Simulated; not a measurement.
Settings compared: CsAgCl₂

Run with:

```bash
dft run input.yaml --threads 1 --pin off --max-ram 2560MiB --backend cpu --events-out ev --progress --plain --runs-dir out
```

Input:

```yaml
crystal:
  lattice:
    - [0.0, 4.403018, 0.0]
    - [9.572407, -2.201509, 0.0]
    - [0.0, 0.0, -5.722952]
  atoms:
    - { symbol: Cs, position: [0.583, 0.166, 0.75] }
    - { symbol: Cs, position: [0.417, 0.834, 0.25] }
    - { symbol: Ag, position: [0.2, 0.4, 0.25] }
    - { symbol: Ag, position: [0.8, 0.6, 0.75] }
    - { symbol: Cl, position: [0.929, 0.858, 0.75] }
    - { symbol: Cl, position: [0.071, 0.142, 0.25] }
    - { symbol: Cl, position: [0.22, 0.44, 0.75] }
    - { symbol: Cl, position: [0.78, 0.56, 0.25] }
  symmetry: { tolerance: 0.0003 }
kpoints:
  mp_grid: { grid: [4, 4, 3], shift: [0, 0, 0] }
magnetization:
  spin_polarized: false
scf:
  occupations: { method: cold, width: 0.0372 }
hamiltonian:
  pseudopotentials: { kind: paw }
  xc: pbe
basis:
  ecutwfc: 420
output:
  forces: true
  stress: true
  eigenvalues: true
relax:
  max_steps: 40
  cell: {}
```

Origin of the cell: a known structure type with other elements, at an estimated volume, so it need not be a known compound.

Output of this run (shortened):

```
Pseudopotentials: kind: paw
Pseudopotential: Cs, paw, valence charge 9, recommended cutoff 420 eV (normal), Cs.paw
Pseudopotential: Ag, paw, valence charge 19, recommended cutoff 420 eV (normal), Ag.paw
Pseudopotential: Cl, paw, valence charge 7, recommended cutoff 420 eV (normal), Cl.paw
Functional definition: PBE
  exchange = pbe_x(kappa = kappa, mu = beta*pi^2/3)
  correlation = pbe_c(beta = beta)
Crystal: 8 atoms, lattice volume = 241.208 Å³
Basis set: ecut = 420 eV, 4727 PW (Γ), exchange–correlation on 60×144×80 points (8 copies of the dense FFT grid, shifted against one another)
Bands: 51, of which v1, the nominal top of the filled ones, is band 42 counted from 1 (41 counted from 0)
Symmetry: 8 space group operations
Space group: Cmcm (ITA 63), of the structure as read, at distance tolerance 1.9e-3 Å
[… 7 lines left out …]
Initial density: superposition of atomic densities (neutral atoms: chi_scale 0, normalization atom), corrected by the library's trained network
Functional: x = pbe(κ = 0.804, μ = 0.219515), c = pbe(β = 0.066725)
SCF iter   1: F=—  HF=-30850.403292 eV  Δρ=4.94e-4  dr2=5.78e-4  defer=7
SCF iter   2: F=—  HF=-30850.405754 eV  S|Δr|=    0.00e0  Δρ=2.95e-4  dr2=2.92e-4  defer=21
SCF iter   3: F=—  HF=-30850.405911 eV  S|Δr|=    0.00e0  Δρ=9.95e-5  dr2=3.98e-5  defer=21
SCF iter   4: F=—  HF=-30850.405952 eV  S|Δr|=    0.00e0  Δρ=3.47e-5  dr2=6.04e-6  defer=21
SCF iter   5: F=—  HF=-30850.405955 eV  S|Δr|=    0.00e0  Δρ=1.56e-5  dr2=6.05e-7  defer=21
SCF iter   6: F=—  HF=-30850.405955 eV  S|Δr|=    0.00e0  Δρ=1.05e-5  dr2=2.09e-7  defer=21
SCF iter   7: F=-30850.405955 eV  HF=-30850.405955 eV  S|Δr|=    0.00e0  Δρ=1.68e-6  dr2=6.99e-9
relax step   1: F+E_penalty+E_count = -30850.405955 eV  Δ(F+E_penalty+E_count) = +0.000e0 eV  max|allowed force component| = 2.749e-1 eV/Å  Δτ_max = 0.0000 Å  P = +1.007 GPa  Ω = 241.208 Å³ […]
relax step   2: F+E_penalty+E_count = -30850.453689 eV  Δ(F+E_penalty+E_count) = -4.773e-2 eV  max|allowed force component| = 1.309e-1 eV/Å  Δτ_max = 0.0764 Å  P = +0.298 GPa  Ω = 247.374 Å³ […]
relax step   3: F+E_penalty+E_count = -30850.464293 eV  Δ(F+E_penalty+E_count) = -1.060e-2 eV  max|allowed force component| = 4.614e-2 eV/Å  Δτ_max = 0.0386 Å  P = +0.060 GPa  Ω = 251.198 Å³ […]
relax step   4: F+E_penalty+E_count = -30850.465200 eV  Δ(F+E_penalty+E_count) = -9.071e-4 eV  max|allowed force component| = 1.481e-2 eV/Å  Δτ_max = 0.0309 Å  P = -0.009 GPa  Ω = 252.756 Å³ […]
relax step   5: F+E_penalty+E_count = -30850.465523 eV  Δ(F+E_penalty+E_count) = -3.226e-4 eV  max|allowed force component| = 1.633e-3 eV/Å  Δτ_max = 0.0093 Å  P = +0.009 GPa  Ω = 252.442 Å³ […]
relax step   6: F+E_penalty+E_count = -30850.466395 eV  Δ(F+E_penalty+E_count) = -8.726e-4 eV  max|allowed force component| = 1.614e-3 eV/Å  Δτ_max = 0.0000 Å  P = +0.006 GPa  Ω = 252.442 Å³  stress off target by 1.70e-2 GPa […]
SCF 6 converged in 5 iterations: F = -30850.466395 eV  dr2 = 3.50e-11
basis re-selected at this cell: Δ(F+E_penalty+E_count) = -8.726e-4 eV, ΔP = -0.003 GPa vs the last step (what re-selecting the basis moved, of the pressure what is left beyond the Pulay corre […]
SCF converged after 5 iterations
Stability not checked: this state was not tested for a lower state beside it, because cold or Methfessel-Paxton smearing, or corrected tetrahedra, fill the levels in a way that the test cannot read (fill_not_monotonic; […]
Free energy (F): -30850.466395 eV
Harris-Foulkes:  -30850.466395 eV  (|F-HF|=3.27e-11)
Internal energy: -30850.466395 eV  (E = F + TS)
E sigma→0 (E₀):  -30850.466395 eV
Fermi energy:    5.515341 eV
--- Per-component energies (eV) ---
  E_band       = -991.898222
  E_kinetic    = 1985.209466
  E_local      = -10813.892779  (includes V_loc(G=0)·N_el)
  E_nonlocal   = 341.093212
  E_hartree    = 4782.227855
  E_xc         = -1144.539921
  E_vxc        = -1207.376802  (∫ρ·V_xc dr)
  E_paw        = -20580.792118  (= ΣΔE_a)
  E_vpaw       = -861.388228  (= ΣTr[D̂ρ^β])
  E_aug_tail   = 0.000985  (compensation charges beyond the density's cutoff)
  E_ewald      = -5419.773095
  E_smearing   = -0.000000  (= −TS)
  Σ components = -30850.466395   (vs F -30850.466395, Δ=0.00e0)
--- Forces (eV/Å), atoms counted from 1 ---
  atom   1  Cs    -0.000823     0.000000     0.000000
  atom   2  Cs     0.000823    -0.000000     0.000000
  atom   3  Ag    -0.001063     0.000000     0.000000
  atom   4  Ag     0.001063    -0.000000     0.000000
  atom   5  Cl     0.001614    -0.000000     0.000000
  atom   6  Cl    -0.001614     0.000000     0.000000
  atom   7  Cl    -0.000973     0.000000     0.000000
  atom   8  Cl     0.000973    -0.000000     0.000000
  max |Σ_I F_I| component: 1.08e-18 eV/Å
--- Stress (GPa, compression-positive) ---
        0.016993       0.000000      -0.000000
        0.000000      -0.001722      -0.000000
       -0.000000      -0.000000       0.002911
  P = ⅓ Tr σ = 0.0061 GPa (0.061 kbar)
--- Relaxed structure (5 steps of the walk, 5 accepted, 1 SCFs on fresh bases) ---
  F+E_penalty+E_count = -30850.466395 eV   max|allowed force component| = 1.614e-3 eV/Å   (the final SCF, on the basis selected at the relaxed cell)
  cell:  # Å, volume = 252.4420 Å³
    - [0.0, 4.476534, 0.0]
    - [9.762516, -2.238267, 0.0]
    - [0.0, 0.0, -5.776409]
  atoms:
    - { symbol: Cs, position: [0.585868, 0.171737, 0.75] }
    - { symbol: Cs, position: [0.414132, 0.828263, 0.25] }
    - { symbol: Ag, position: [0.200767, 0.401533, 0.25] }
    - { symbol: Ag, position: [0.799233, 0.598467, 0.75] }
    - { symbol: Cl, position: [0.929388, 0.858775, 0.75] }
    - { symbol: Cl, position: [0.070612, 0.141225, 0.25] }
    - { symbol: Cl, position: [0.226619, 0.453238, 0.75] }
    - { symbol: Cl, position: [0.773381, 0.546762, 0.25] }
```

The same input was run again with these changes:

1. `basis.ecutwfc` 420 → "350 eV"
2. `basis.ecutwfc` 420 → "14.7 Ry"
3. `hamiltonian.xc` pbe → lda
4. `hamiltonian.pseudopotentials` { kind: paw } → { kind: nc, accuracy: standard }; `scf.occupations.width` 0.0372 → default; `scf.occupations.method` cold → tetrahedron_uncorrected; `kpoints.mp_grid.shift` [0, 0, 0] → [0.5, 0.5, 0.5]

```
 run                       end  SCF iterations  volume (Å³/atom)  max force component (eV/Å)  moment (μB)  ΔE(σ→0) (meV/atom)
base                 converged              37             31.56                       0.002            –                   0
   1                 converged              49             31.53                       0.002            –                1.52
   2  relaxation steps ran out             236                 –                           –            –                   –
   3                 converged              35             26.65                       0.006            –                   –
   4  relaxation steps ran out             246                 –                           –            –                   –
```

Energies are compared only where functional, datasets, charge and starting cell are the same.

Caveats of the base run: the relaxation held the start's symmetry, so the end may be a saddle point.

Run 1: the cutoff lies below the datasets' advice.

Time of the base run: 31 s of wall time on 1 CPU thread(s) of a shared host, from the program's own first density.
